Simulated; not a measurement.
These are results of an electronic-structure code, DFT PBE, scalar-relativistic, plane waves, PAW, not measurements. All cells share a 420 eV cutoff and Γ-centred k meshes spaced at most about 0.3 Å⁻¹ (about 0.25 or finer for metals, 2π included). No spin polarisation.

These are static total energies at zero pressure.

Question: Order these relaxed structures of AlB₂Sb₃ by energy, lowest first, with the energy over the lowest of them.
1. Space group P3m1 (No. 156), trigonal, a = 3.923 Å, c = 9.900 Å. Al has 4 Sb at 2.55–2.69 Å; B on its first site has 4 Sb at 2.29–2.38 Å; B on its second site has 4 Sb at 2.30–2.37 Å; Sb on its first site has 4 B at 2.29–2.37 Å; 2 more sites not described.
2. Space group Cmc2_1 (No. 36), orthorhombic, a = 11.839 Å, b = 6.828 Å, c = 6.454 Å. Around Al lie 4 Sb at 2.66–2.67 Å; B is surrounded by 4 Sb at 2.30–2.33 Å; around Sb on a site of symmetry 1 lie 3 B at 2.30–2.33 Å and 1 Al at 2.67 Å; around Sb on a site of symmetry m lie 2 B at 2.31 Å and 2 Al at 2.66–2.67 Å.
3. Space group I-4m2 (No. 119), tetragonal, a = 3.918 Å, c = 17.146 Å. Al has 4 Sb at 2.61 Å; B has 4 Sb at 2.34 Å; Sb on a site of symmetry -4m2 has 4 B at 2.34 Å; Sb on a site of symmetry 2mm is surrounded by 2 B at 2.34 Å and 2 Al at 2.61 Å.
4. Space group Cc (No. 9), monoclinic, a = 6.851 Å, b = 11.923 Å, c = 6.777 Å, β = 108.7°. Al is surrounded by 4 Sb at 2.61–2.65 Å; B on its first site has 4 Sb at 2.29–2.33 Å; B on its second site is surrounded by 4 Sb at 2.30–2.38 Å; Sb on its first site is surrounded by 3 B at 2.31–2.33 Å and 1 Al at 2.64 Å; 2 more sites not described.

Answer: 2 (0 meV/atom), 4 (21 meV/atom), 3 (51 meV/atom), 1 (76 meV/atom). Counting Sb atoms around Al and B (those within 1.25 times the shortest such distance or 1.15 times the sum of covalent radii): cell 2 has Al 4, B 4; cell 4 has Al 4, B 4; cell 3 has Al 4, B 4; cell 1 has Al 4, B 4. All come from invented guesses. Even the lowest of the cells shown lies +0.28 eV/atom against the elements.

For metals, differences of a few meV/atom aren't resolved. Spin–orbit coupling, which can matter for Sb, is left out. Cells relaxed within their symmetry can be saddle points. Some candidate types were left out of the draw beforehand, so a known form may be missing.
